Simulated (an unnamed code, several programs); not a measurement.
Sr2CaS3 as one 6-atom ordering (P-3m1) on the rocksalt lattice, relaxed with r2SCAN in the unnamed code (plane waves, PAW): the symmetry is P-3m1 (No. 164, trigonal); conventional cell a = 4.191 Å, c = 10.275 Å, 26.05 Å³ an atom. Sr has 6 S at 3.00 Å; Ca has 6 S at 2.90 Å; S has 6 Sr at 3.00 Å; S has 3 Ca at 2.90 Å and 3 Sr at 3.00 Å. The cell was then scaled with its shape and fractional coordinates held, which makes it stiffer than a relaxed compression. (Calculated; spin-unpolarised; the phase may be known or hypothetical.)

| V (Å³/atom) | E (meV/atom) |
| --- | --- |
| 24.488 | 17.94 |
| 25.269 | 4.23 |
| 26.051 | 0.00 |
| 27.614 | 14.60 |

Q: Pass a cubic E = c₀ + c₁u + c₂u² + c₃u³, with u = V − 25.855 Å³, through these points.

A: c₀ = 0.24, c₁ = -2.577, c₂ = 6.938, c₃ = -0.4736 (meV and Å³).

Q: Where is the minimum, and what bulk modulus follows?

A: dE/du = 0 at u = +0.189, so V₀ = 26.04 Å³. B = V₀ d²E/dV² = 26.04 × (2c₂ + 6c₃u) = 26.04 × 13.339 = 347 meV/Å³, and 1 meV/Å³ is 0.16022 GPa: 56 GPa. A third-order Birch-Murnaghan fit to all five points gives 26.05 Å³ and 55 GPa.

Q: Predict the energy and the pressure at the withheld volume, 26.832 Å³.

A: With u = +0.977: E ≈ 3.90 meV and P = −dE/dV ≈ -1.54 GPa. The run gives 3.85 meV and, from its stress, -1.53 GPa.

Timing: 5 of the runs behind this (r2SCAN single point; inputs of 6 atoms) took 8.4 to 9.4 s of wall time each (median 9 s), on 2 threads of Arm Neoverse N1. Launch command: `dft run input.yaml --threads 2 --pin off --max-ram 3686MiB --backend cpu --events-out ev --progress --plain --runs-dir out`. The hosts were shared with other jobs. The unnamed code was a development build.
